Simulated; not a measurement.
**LaMg (CsCl type): zero-pressure volume and bulk modulus with revPBE + D3(BJ)**

What volume and stiffness does revPBE + D3(BJ) give for LaMg (CsCl type)?

Method: DFT revPBE + D3(BJ), scalar-relativistic, plane waves, PAW.

### 1 The structure to begin with

It takes space group Pm-3m (No. 221, cubic). Conventional cell: a = 3.965 Å, b = 3.965 Å, c = 3.965 Å, α = 90.00°, β = 90.00°, γ = 90.00°. La (site symmetry m-3m) has 8 Mg at 3.43 Å as nearest neighbours. Around Mg (site symmetry m-3m) lie 8 La at 3.43 Å.

As a file:

```
CELL_PARAMETERS angstrom
3.96500 0.00000 0.00000
0.00000 3.96500 0.00000
0.00000 0.00000 3.96500
ATOMIC_POSITIONS crystal
La 0.00000 0.00000 0.00000
Mg 0.50000 0.50000 0.50000
```

This cell comes from an earlier session at PBE: 31.167 Å³/atom at 0.06 GPa, on a 8×8×8 mesh, metallic.

### 2 At the given cell

input.yaml reads:

```yaml
crystal:
  lattice:
    - [3.9649987888, 0.0, 0.0]
    - [0.0, 3.9649987888, 0.0]
    - [0.0, 0.0, 3.9649987888]
  atoms:
    - { symbol: La, position: [0.0, 0.0, 0.0] }
    - { symbol: Mg, position: [0.5, 0.5, 0.5] }
basis:
  ecutwfc: 420
  ecutrho_ratio: 4
kpoints:
  mp_grid: { grid: [8, 8, 8] }
hamiltonian:
  xc: revpbe
  dispersion: d3bj
scf:
  occupations: { method: gaussian, width: 0.05 }
output:
  forces: true
  stress: true
  eigenvalues: true
```

Launch:

```
> dft run input.yaml --threads 4 --pin off --max-ram 6144MiB --backend cpu --events-out ev --progress --plain --runs-dir out
```

Further steps of the session: A step to a new volume; A step to a new volume; Volume × 0.98 of the new zero; Volume × 1.02 of the new zero; Volume × 0.96 of the new zero; Volume × 1.04 of the new zero.

What does the calculation give? Wanted: V0; B0; gap on the mesh; dispersion energy.

The runs gave:

```
         quantity           value
               V0  29.255 Å³/atom
               B0          36 GPa
  gap on the mesh    none (metal)
dispersion energy   -630 meV/atom
      time in all           5.5 s
```

What this shows: revPBE + D3(BJ) puts the minimum at 29.25 Å³/atom, -6.1 % from the cell given, the zero-pressure cell of PBE, with a bulk modulus of 36 GPa. The PAW datasets were made for PBE.

Run times: 8 of the runs behind this (inputs of 2 atoms) took 0.74 to 0.81 s of wall time each (median 0.77 s), on 4 threads of Arm Neoverse V1. Among them: PBE single point, 0.74 s. The hosts were shared, so the times are rough. The program was a development build.
